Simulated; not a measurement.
Method: DFT PBE, scalar-relativistic, plane waves, PAW. All cells share a 420 eV cutoff and Γ-centred k meshes spaced at most about 0.3 Å⁻¹ (2π included). No spin polarisation in the final relaxations.

These are static total energies at zero pressure. All come from trial cells, and lower structures may exist.

Question: Order these relaxed structures of AlB₅As₆ by energy, lowest first, with the energy over the lowest of them.
1. Space group C2 (No. 5), monoclinic, a = 11.089 Å, b = 4.980 Å, c = 7.037 Å, β = 108.3°. Al has 4 As at 2.36–2.37 Å; B on a site of symmetry 2 has 4 As at 2.10–2.17 Å; around B on a site of symmetry 1 lie 4 As at 2.09–2.11 Å; around As on its first site lie 3 B at 2.09–2.11 Å and 1 Al at 2.36 Å; 3 more sites not described.
2. Space group P-4m2 (No. 115), tetragonal, a = 3.484 Å, c = 15.137 Å. Around Al lie 4 As at 2.39 Å; B on a site of symmetry 2mm is surrounded by 4 As at 2.11 Å; around B on a second site of symmetry 2mm lie 4 As at 2.10–2.11 Å; As on its first site is surrounded by 4 B at 2.11 Å; 3 more sites not described.

Answer: 2 (0 meV/atom), 1 (17 meV/atom). Forms: 2 Al and B ordered on zinc blende sites, P-4m2; 1 Al and B ordered on zinc blende sites, C2. Counting As atoms around Al and B (those within 1.25 times the shortest such distance or 1.15 times the sum of covalent radii): cell 2 has Al 4, B 4; cell 1 has Al 4, B 4.

Cells relaxed within their symmetry can be saddle points. Some candidate types were left out of the draw beforehand, so a known form may be missing.

Run times: of two of the runs behind this (PBE cell relaxation; inputs of 12 atoms), the shorter needed 5 min of wall time and the longer 8.2 min, on one thread of AMD EPYC (Zen 3). Launch command: `dft run input.yaml --threads 1 --pin off --max-ram 2560MiB --backend cpu --events-out ev --progress --plain --runs-dir out`. The hosts were shared with other jobs. The program was a development build.
